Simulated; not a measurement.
Trial structure of LiBH4, not yet relaxed:

```
CELL_PARAMETERS angstrom
2.07052 1.19542 3.12881
-2.07052 1.19542 3.12881
0.00000 -2.39083 3.12881
ATOMIC_POSITIONS crystal
Li 0.96430 0.96430 0.96430
B 0.49465 0.49465 0.49465
H 0.62172 0.62172 0.13599
H 0.13599 0.62172 0.62172
H 0.66163 0.66163 0.66163
H 0.62172 0.13599 0.62172
```

All numbers below come from DFT PBE, scalar-relativistic, plane waves, PAW. Cutoff 420 eV; k points 6×6×6 on the computed 6-atom cell (Γ-centred); Gaussian smearing, width 0.10 eV; no spin polarisation.

Formation energies are uncorrected and refer to the elements' standard structures at the same level (H₂ as a molecule).

Problem. What does a single point on this coarse mesh give?

Solution. The pressure is -1.9 GPa (the mean over three directions, positive in compression), the largest force is 3.60 eV/Å, and the energy is −0.13 eV/atom against the elements. The shortest distance is 1.21 Å.

Problem. Is it a good guess?

Solution. A fair one: relaxing gains about 0.15 eV/atom in 19 ionic steps and ends at −0.278 eV/atom on the finer mesh. The symmetry stays R3m (No. 160). The volume per atom grows by 19.2 %, from 7.7 to 9.2 Å³. The shortest distance goes from 1.21 Å (B–H) to 1.22 Å (B–H). The ratio c/a of the conventional cell changes by a factor of 1.15. Conventional cell: a = 4.186 Å, c = 10.944 Å. Li has 3 H at 1.87 Å; around B lie 4 H at 1.22–1.23 Å; around H on a site of symmetry m lie 1 B at 1.22 Å and 1 Li at 1.87 Å; 1 more site not described.

The last run used a 9×9×9 mesh for its 6-atom cell and Gaussian smearing of 0.02 eV. No dispersion correction is applied, so the spacing and binding between layers, chains or molecules are poorly described. With hydrogen, zero-point motion can shift formation energies by some tens of meV/atom. The relaxation can't lower the symmetry of the start, and the grade says only how near the guess is to its own end. A later test with randomly moved atoms led to a structure 41 meV/atom lower, so this end is a saddle point or a shallow minimum.

Wall time of the runs with 6 atoms in the input, where recorded: PBE single point, 1.3 s; PBE cell relaxation (2 runs), 19 to 25 s each. They ran on one thread of Arm Neoverse V2. Launch command: `dft run input.yaml --threads 1 --pin off --max-ram 2048MiB --backend cpu --events-out ev --progress --plain --runs-dir out`. The times give a sense of scale, and aren't a controlled comparison. The hosts were shared, and the program was a development build.
